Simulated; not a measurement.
**LuSb: the band gap up the ladder of functionals**

An exercise on one series of results from a longer session: the logs are not shown, and one member is left open.

Code: an electronic-structure code. PAW datasets, plane waves. These are computed values for a spin-unpolarised cell that may be hypothetical; none is a measurement.

### Starting point

The cell was relaxed beforehand with r2SCAN.

In-plane lattice: a = 4.951 Å, b = 4.951 Å, γ = 120.0°; thickness between the outer nuclei 0.00 Å. Lu has 3 Sb at 2.86 Å; Sb has 3 Lu at 2.86 Å.

Structure file:

```xyz
2
Lattice="4.9507 0.0000 0.0000 -2.4753 4.2874 0.0000 0.0000 0.0000 24.6000" Properties=species:S:1:pos:R:3 pbc="T T F"
Lu    0.0000    2.8583    8.2000
Sb    2.4753    1.4291    8.2000
```
Two periodic directions, a and b.

Set-up of the first run:

Contents of input.yaml:

```yaml
crystal:
  lattice:
    - [4.9506979897, 0.0, 0.0]
    - [-2.4753489948, 4.2874302255, 0.0]
    - [0.0, 0.0, 24.6]
  atoms:
    - { symbol: Lu, position: [0.3333333333, 0.6666666667, 0.3333333333] }
    - { symbol: Sb, position: [0.6666666667, 0.3333333333, 0.3333333333] }
  periodic: [true, true, false]
kpoints:
  mp_grid: { grid: [6, 6, 1] }
  band_path:
    path:
      - [0, 0, 0]
      - [0.5, 0, 0]
      - [0.3333333333333, 0.3333333333333, 0]
      - [0, 0, 0]
    npoints: 10
hamiltonian:
  xc: pbe
scf:
  occupations: { method: fermi_dirac, width: 0.02 }
  n_extra_bands: 4
output:
  forces: true
  stress: true
  eigenvalues: true
```

Command:

```console
$ dft run input.yaml --threads 2 --pin off --max-ram 29491MiB --backend cpu --events-out ev --progress --plain --runs-dir out
```

Steps of the session up to this table: Band structure with PBE; r2SCAN; HSE06; Single point with PBE+SOC; PBE0 at the same geometry; LDA at the same geometry; HSE06+SOC; Hartree-Fock at the same geometry; r2SCANh.

One of the session's tables, all rows but one given; the rest of the session is left out.

| level | gap (eV) |
| --- | --- |
| PBE | ? |
| r2SCAN | 2.14 |
| HSE06 | 2.45 |
| PBE+SOC | 1.61 |
| PBE0 | 3.16 |
| LDA | 1.49 |
| HSE06+SOC | 2.39 |
| Hartree-Fock | 6.81 |
| r2SCANh | 2.66 |

Q: Estimate the row for PBE from the others.

The run gave: gap (eV): 1.66. In the column «gap (eV)» it lies between PBE+SOC (1.61) and r2SCAN (2.14).

Against HSE06, PBE is short by 0.79 eV, at 68 % of it, and r2SCAN 87 %. PBE0 lies 0.71 eV above HSE06, which differs from it by screening the long-range exchange.

Limits of these values: Warnings in the runs' records: stress exchange threshold loose, stress scf threshold loose.

Run times: 9 timed runs behind this (inputs of 2 atoms) needed 4.9 to 78 s of wall time each (median 54 s), on 2 threads of AMD EPYC 7R13 (Zen 3), plus one NVIDIA H100 GPU for 6 of the runs. For example: LDA single point, 4.9 s on 2 threads; PBE band structure, 9.2 s on 2 threads; r2SCAN single point, 13 s on 2 threads; PBE0 single point, 57 s on one NVIDIA H100 GPU, with 2 threads; HSE06 single point, 59 s on one NVIDIA H100 GPU, with 2 threads; r2SCANh single point, 60 s on one NVIDIA H100 GPU, with 2 threads. Each time covers all that its run computed. The hosts were shared, so the times are rough. The program was a development build.
